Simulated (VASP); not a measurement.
# Sr: nudged elastic band, by functional

Sr, slab, 28 atoms in the cell.

| Functional | Barrier (eV) | Barrier of the reverse step (eV) | Energy of the second end over the first (eV) | Top of the path (share of its length) | Length of the path (Å) |
|---|---|---|---|---|---|
| PBE | 0.917 | 0.917 | 0.000 | 0.50 | 6.47 |
| RPBE | 1.044 | 1.045 | -0.001 | 0.50 | 6.57 |

Limits: the slab is thin and the surface cell small, so the value carries both errors; a single image in the middle can't show two humps with a dip between them, and says nothing of the springs.

## Input of the first row

INCAR.step1:
```
SYSTEM = Sr
PREC = Normal
ENCUT = 250
EDIFF = 1E-6
ISMEAR = 1
SIGMA = 0.1
LREAL = .FALSE.
LASPH = .TRUE.
NELM = 100
ALGO = Normal
LWAVE = .FALSE.
LCHARG = .FALSE.
IBRION = 2
NSW = 100
ISIF = 2
EDIFFG = -0.02
POTIM = 0.5
KPAR = 2
```

INCAR.step3:
```
SYSTEM = Sr
PREC = Normal
ENCUT = 250
EDIFF = 1E-6
ISMEAR = 1
SIGMA = 0.1
LREAL = .FALSE.
LASPH = .TRUE.
NELM = 100
ALGO = Normal
LWAVE = .FALSE.
LCHARG = .FALSE.
IBRION = 1
POTIM = 0.3
NSW = 200
EDIFFG = -0.05
SPRING = -5
IMAGES = 1
KPAR = 2
```

KPOINTS:
```
k-points
0
Gamma
  2 2 1
```

00/POSCAR:
```
Sr
1.0
   12.9075978945      0.0000000000      0.0000000000
    0.0000000000     12.9075978945      0.0000000000
    0.0000000000      0.0000000000     21.2547000000
Sr
28
Selective dynamics
Direct
    0.0000000000      0.0000000000      0.2822905052  F F F
    0.3333333333      0.0000000000      0.2822905052  F F F
    0.6666666667      0.0000000000      0.2822905052  F F F
    0.0000000000      0.3333333333      0.2822905052  F F F
    0.3333333333      0.3333333333      0.2822905052  F F F
    0.6666666667      0.3333333333      0.2822905052  F F F
    0.0000000000      0.6666666667      0.2822905052  F F F
    0.3333333333      0.6666666667      0.2822905052  F F F
    0.6666666667      0.6666666667      0.2822905052  F F F
    0.1666666667      0.1666666667      0.4203671970  T T T
    0.5008312628      0.1666666667      0.4225259467  T T T
    0.8325020705      0.1666666667      0.4225259467  T T T
    0.1666666667      0.5008312628      0.4225259467  T T T
    0.4998951698      0.4998951698      0.4234969469  T T T
    0.8334381635      0.4998951698      0.4234969469  T T T
    0.1666666667      0.8325020705      0.4225259467  T T T
    0.4998951698      0.8334381635      0.4234969469  T T T
    0.8334381635      0.8334381635      0.4234969469  T T T
    0.0025755647      0.0025755647      0.5631141321  T T T
    0.3307577686      0.0025755647      0.5631141321  T T T
    0.6666666667      0.0002517370      0.5643613435  T T T
    0.0025755647      0.3307577686      0.5631141321  T T T
    0.3307577686      0.3307577686      0.5631141321  T T T
    0.6666666667      0.3330815963      0.5643613435  T T T
    0.0002517370      0.6666666667      0.5643613435  T T T
    0.3330815963      0.6666666667      0.5643613435  T T T
    0.6666666667      0.6666666667      0.5631975450  T T T
    0.1666666667      0.1666666667      0.7058561821  T T T
```

01/POSCAR:
```
Sr
1.0
   12.9075978945      0.0000000000      0.0000000000
    0.0000000000     12.9075978945      0.0000000000
    0.0000000000      0.0000000000     21.2547000000
Sr
28
Selective dynamics
Direct
    0.0000000000      0.0000000000      0.2822905052  F F F
    0.3333333333      0.0000000000      0.2822905052  F F F
    0.6666666667      0.0000000000      0.2822905052  F F F
    0.0000000000      0.3333333333      0.2822905052  F F F
    0.3333333333      0.3333333333      0.2822905052  F F F
    0.6666666667      0.3333333333      0.2822905052  F F F
    0.0000000000      0.6666666667      0.2822905052  F F F
    0.3333333333      0.6666666667      0.2822905052  F F F
    0.6666666667      0.6666666667      0.2822905052  F F F
    0.1665928876      0.1665928876      0.4215609977  T T T
    0.5005020025      0.1661636261      0.4224144646  T T T
    0.8328204608      0.1666541665      0.4229184665  T T T
    0.1661636261      0.5005020025      0.4224144646  T T T
    0.5000820501      0.5000820501      0.4215562035  T T T
    0.8338388457      0.5000209506      0.4229191957  T T T
    0.1666541665      0.8328204608      0.4229184665  T T T
    0.5000209506      0.8338388457      0.4229191957  T T T
    0.8333243146      0.8333243146      0.4234645035  T T T
    0.0007490377      0.0007490377      0.5629810587  T T T
    0.3330901363     -0.0015145078      0.5629017194  T T T
    0.6667500595     -0.0000673950      0.5643179418  T T T
   -0.0015145078      0.3330901363      0.5629017194  T T T
    0.4237769627      0.4237769627      0.6371842566  T T T
    0.6681728538      0.3335684766      0.5629013917  T T T
   -0.0000673950      0.6667500595      0.5643179418  T T T
    0.3335684766      0.6681728538      0.5629013917  T T T
    0.6659098556      0.6659098556      0.5629836956  T T T
    0.2428970391      0.2428970391      0.6371700114  T T T
```

02/POSCAR:
```
Sr
1.0
   12.9075978945      0.0000000000      0.0000000000
    0.0000000000     12.9075978945      0.0000000000
    0.0000000000      0.0000000000     21.2547000000
Sr
28
Selective dynamics
Direct
    0.0000000000      0.0000000000      0.2822905052  F F F
    0.3333333333      0.0000000000      0.2822905052  F F F
    0.6666666667      0.0000000000      0.2822905052  F F F
    0.0000000000      0.3333333333      0.2822905052  F F F
    0.3333333333      0.3333333333      0.2822905052  F F F
    0.6666666667      0.3333333333      0.2822905052  F F F
    0.0000000000      0.6666666667      0.2822905052  F F F
    0.3333333333      0.6666666667      0.2822905052  F F F
    0.6666666667      0.6666666667      0.2822905052  F F F
    0.1667884236      0.1667884236      0.4234987863  T T T
    0.5000000000      0.1658333576      0.4225292821  T T T
    0.8332115764      0.1667884236      0.4234987863  T T T
    0.1658333576      0.5000000000      0.4225292821  T T T
    0.5000000000      0.5000000000      0.4203591218  T T T
    0.8341666424      0.5000000000      0.4225292821  T T T
    0.1667884236      0.8332115764      0.4234987863  T T T
    0.5000000000      0.8341666424      0.4225292821  T T T
    0.8332115764      0.8332115764      0.4234987863  T T T
    0.0000000000      0.0000000000      0.5631887966  T T T
    0.3335530171      0.0000000000      0.5643584828  T T T
    0.6664469829      0.0000000000      0.5643584828  T T T
    0.0000000000      0.3335530171      0.5643584828  T T T
    0.5000000000      0.5000000000      0.7058787037  T T T
    0.6640750167      0.3359249833      0.5631108745  T T T
    0.0000000000      0.6664469829      0.5643584828  T T T
    0.3359249833      0.6640750167      0.5631108745  T T T
    0.6640750167      0.6640750167      0.5631108745  T T T
    0.3359249833      0.3359249833      0.5631108745  T T T
```

POSCAR.step1:
```
Sr
1.0
   12.9075978945      0.0000000000      0.0000000000
    0.0000000000     12.9075978945      0.0000000000
    0.0000000000      0.0000000000     21.2547000000
Sr
28
Selective dynamics
Direct
    0.0000000000      0.0000000000      0.2822905052  F F F
    0.3333333333      0.0000000000      0.2822905052  F F F
    0.6666666667      0.0000000000      0.2822905052  F F F
    0.0000000000      0.3333333333      0.2822905052  F F F
    0.3333333333      0.3333333333      0.2822905052  F F F
    0.6666666667      0.3333333333      0.2822905052  F F F
    0.0000000000      0.6666666667      0.2822905052  F F F
    0.3333333333      0.6666666667      0.2822905052  F F F
    0.6666666667      0.6666666667      0.2822905052  F F F
    0.1666666667      0.1666666667      0.4254282582  T T T
    0.5000000000      0.1666666667      0.4254282582  T T T
    0.8333333333      0.1666666667      0.4254282582  T T T
    0.1666666667      0.5000000000      0.4254282582  T T T
    0.5000000000      0.5000000000      0.4254282582  T T T
    0.8333333333      0.5000000000      0.4254282582  T T T
    0.1666666667      0.8333333333      0.4254282582  T T T
    0.5000000000      0.8333333333      0.4254282582  T T T
    0.8333333333      0.8333333333      0.4254282582  T T T
    0.0000000000      0.0000000000      0.5685660113  T T T
    0.3333333333      0.0000000000      0.5685660113  T T T
    0.6666666667      0.0000000000      0.5685660113  T T T
    0.0000000000      0.3333333333      0.5685660113  T T T
    0.3333333333      0.3333333333      0.5685660113  T T T
    0.6666666667      0.3333333333      0.5685660113  T T T
    0.0000000000      0.6666666667      0.5685660113  T T T
    0.3333333333      0.6666666667      0.5685660113  T T T
    0.6666666667      0.6666666667      0.5685660113  T T T
    0.1666666667      0.1666666667      0.6774075247  T T T
```

POSCAR.step2:
```
Sr
1.0
   12.9075978945      0.0000000000      0.0000000000
    0.0000000000     12.9075978945      0.0000000000
    0.0000000000      0.0000000000     21.2547000000
Sr
28
Selective dynamics
Direct
    0.0000000000      0.0000000000      0.2822905052  F F F
    0.3333333333      0.0000000000      0.2822905052  F F F
    0.6666666667      0.0000000000      0.2822905052  F F F
    0.0000000000      0.3333333333      0.2822905052  F F F
    0.3333333333      0.3333333333      0.2822905052  F F F
    0.6666666667      0.3333333333      0.2822905052  F F F
    0.0000000000      0.6666666667      0.2822905052  F F F
    0.3333333333      0.6666666667      0.2822905052  F F F
    0.6666666667      0.6666666667      0.2822905052  F F F
    0.1666666667      0.1666666667      0.4254282582  T T T
    0.5000000000      0.1666666667      0.4254282582  T T T
    0.8333333333      0.1666666667      0.4254282582  T T T
    0.1666666667      0.5000000000      0.4254282582  T T T
    0.5000000000      0.5000000000      0.4254282582  T T T
    0.8333333333      0.5000000000      0.4254282582  T T T
    0.1666666667      0.8333333333      0.4254282582  T T T
    0.5000000000      0.8333333333      0.4254282582  T T T
    0.8333333333      0.8333333333      0.4254282582  T T T
    0.0000000000      0.0000000000      0.5685660113  T T T
    0.3333333333      0.0000000000      0.5685660113  T T T
    0.6666666667      0.0000000000      0.5685660113  T T T
    0.0000000000      0.3333333333      0.5685660113  T T T
    0.5000000000      0.5000000000      0.6774075247  T T T
    0.6666666667      0.3333333333      0.5685660113  T T T
    0.0000000000      0.6666666667      0.5685660113  T T T
    0.3333333333      0.6666666667      0.5685660113  T T T
    0.6666666667      0.6666666667      0.5685660113  T T T
    0.3333333333      0.3333333333      0.5685660113  T T T
```

Commands (each step's output is kept before the next begins):
```
cat potpaw_PBE.64/Sr_sv/POTCAR > POTCAR
cp INCAR.step1 INCAR
cp POSCAR.step1 POSCAR
mpirun -np 8 vasp_std > vasp.out
cp POSCAR.step2 POSCAR
mpirun -np 8 vasp_std > vasp.out
# 00 and 02 hold the relaxed ends; the images between are interpolated (pair-distance (IDPP))
cp INCAR.step3 INCAR
mpirun -np 8 vasp_std > vasp.out
```

Changes of the last row against the first:
```
(all steps)
+ GGA = RP
```

VASP 6.6.1 took 4964 s on 8 cores (Intel Xeon 6975P-C (Granite Rapids)), a shared host.
